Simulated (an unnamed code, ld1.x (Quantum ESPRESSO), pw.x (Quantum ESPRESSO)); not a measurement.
# Equation-of-state test of one TM potential (molybdenum (Mo))

```json
{
 "Element": "molybdenum",
 "Generator": "ld1.x (Quantum ESPRESSO) 7.5",
 "Type": "norm-conserving Troullier–Martins (Kleinman–Bylander form)",
 "Functional": "PBE",
 "Relativity": "scalar-relativistic",
 "Frozen core": "[Kr]",
 "Valence charge": "6",
 "Reference configuration": "4d5 5s1 5p0",
 "Partial waves": "5p (bound, empty): rc 3.35 bohr; 4d (bound): rc 1.50 bohr; 5s (bound): rc 3.46 bohr",
 "Local potential": "the s channel",
 "Core correction": "none"
}
```

Crystal test: fcc Mo in pw.x 7.5, no spin, 14³ k-points, Fermi–Dirac smearing 0.01 Ry, cutoffs 70/280 Ry. The reference is all-electron LAPW (unnamed code) with the same functional, mesh and smearing; V0 and B0 come from Birch–Murnaghan fits to the pressures at five volumes. Errors are pseudo minus all-electron; Δ is the rms difference of the E(V) curves that follow from these fits, minima aligned, over ±6 % about the mean V0. Mesh and smearing are coarse, so the numbers serve the comparison and aren't converged zero-temperature values; the lattice is a test structure that the element need not adopt.

| V (Å³/atom) | P all-electron (GPa) | P pseudo (GPa) |
| --- | --- | --- |
| 15.226 | 13.93 | 22.32 |
| 15.626 | 6.76 | 14.45 |
| 16.027 | 0.44 | 7.50 |
| 16.428 | -5.13 | 1.36 |
| 16.828 | -10.04 | -4.08 |

All-electron: a0 = 4.005 Å (V0 = 16.06 Å³/atom), B0 = 235.3 GPa.

Pseudopotential: mean pressure error (GPa): +7.12; a0 (Å): 4.043; a0 error (%): +0.96; B0 error (%): -1.7; Δ (meV/atom): 23.8. The largest radius (3.46 bohr) exceeds half the bond length (2.67 bohr), so the spheres overlap, which is one possible source of error among others. This is a poor potential for the solid.

Task: At the middle volume, how do free energy and pressure move when the wave cutoff is lowered (ecutrho kept at four times it)?

Result:

| cutoff (Ry) | shift of F (meV/atom) | shift of P (GPa) |
| --- | --- | --- |
| 32 | +896.5 | -34.59 |
| 42 | +107.0 | -6.41 |
| 56 | +2.7 | -0.34 |

Input at the middle volume:

```
&control
  calculation='scf', prefix='x', pseudo_dir='./', outdir='./tmp', tstress=.true., disk_io='none'
/
&system
  ibrav=0, nat=1, ntyp=1, ecutwfc=70, ecutrho=280, nbnd=10,
  occupations='smearing', smearing='fd', degauss=0.01
/
&electrons
  conv_thr=1e-09, mixing_beta=0.4, electron_maxstep=70
/
ATOMIC_SPECIES
Mo 1.0 Mo.UPF
CELL_PARAMETERS angstrom
  0.00000000 2.00112437 2.00112437
  2.00112437 0.00000000 2.00112437
  2.00112437 2.00112437 0.00000000
ATOMIC_POSITIONS crystal
Mo 0.0000 0.0000 0.0000
K_POINTS automatic
14 14 14 0 0 0
```

```bash
pw.x < Mo.scf.in > Mo.scf.out
```

Lines of the output:

```
Message from routine setup:
     using ibrav=0 with symmetry is DISCOURAGED, use correct ibrav instead
     lattice parameter (alat)  =       5.3480  a.u.
     unit-cell volume          =     108.1556 (a.u.)^3
     number of electrons       =         6.00
     number of Kohn-Sham states=           10
     kinetic-energy cutoff     =      70.0000  Ry
     charge density cutoff     =     280.0000  Ry
     scf convergence threshold =      1.0E-09
     Exchange-correlation= PBE
     number of k points=   104  Fermi-Dirac smearing, width (Ry)=  0.0100
     iteration #  1     ecut=    70.00 Ry     beta= 0.40
     total energy              =     -16.12944882 Ry
     estimated scf accuracy    <       0.10141212 Ry
     iteration #  2     ecut=    70.00 Ry     beta= 0.40
     total energy              =     -16.12815523 Ry
     estimated scf accuracy    <       0.01504983 Ry
     iteration #  3     ecut=    70.00 Ry     beta= 0.40
     total energy              =     -16.13057175 Ry
     estimated scf accuracy    <       0.00022219 Ry
     iteration #  4     ecut=    70.00 Ry     beta= 0.40
     total energy              =     -16.13061162 Ry
     estimated scf accuracy    <       0.00005744 Ry
     iteration #  5     ecut=    70.00 Ry     beta= 0.40
     total energy              =     -16.13062363 Ry
     estimated scf accuracy    <       0.00001650 Ry
     iteration #  6     ecut=    70.00 Ry     beta= 0.40
     total energy              =     -16.13062617 Ry
     estimated scf accuracy    <       0.00000002 Ry
     iteration #  7     ecut=    70.00 Ry     beta= 0.40
     total energy              =     -16.13062618 Ry
     estimated scf accuracy    <          7.9E-09 Ry
     iteration #  8     ecut=    70.00 Ry     beta= 0.40
     total energy              =     -16.13062619 Ry
     estimated scf accuracy    <          7.1E-09 Ry
     iteration #  9     ecut=    70.00 Ry     beta= 0.40
     the Fermi energy is    13.3942 ev
!    total energy              =     -16.13062619 Ry
     estimated scf accuracy    <          2.3E-11 Ry
     smearing contrib. (-TS)   =      -0.00545624 Ry
     The total energy is F=E-TS. E is the sum of the following terms:
     one-electron contribution =       9.42953582 Ry
     hartree contribution      =       0.45233716 Ry
     xc contribution           =      -4.18347109 Ry
     ewald contribution        =     -21.82357184 Ry
     convergence has been achieved in   9 iterations
          total   stress  (Ry/bohr**3)                   (kbar)     P=       75.02
     Message from routine punch:
     Nothing written, as per user request (disk_io='none')
```

The run at the middle volume (104 k-points, 9 iterations) took about 14 s on one core of a shared host (Neoverse-V1, 32 threads, 247 GiB, load 9).
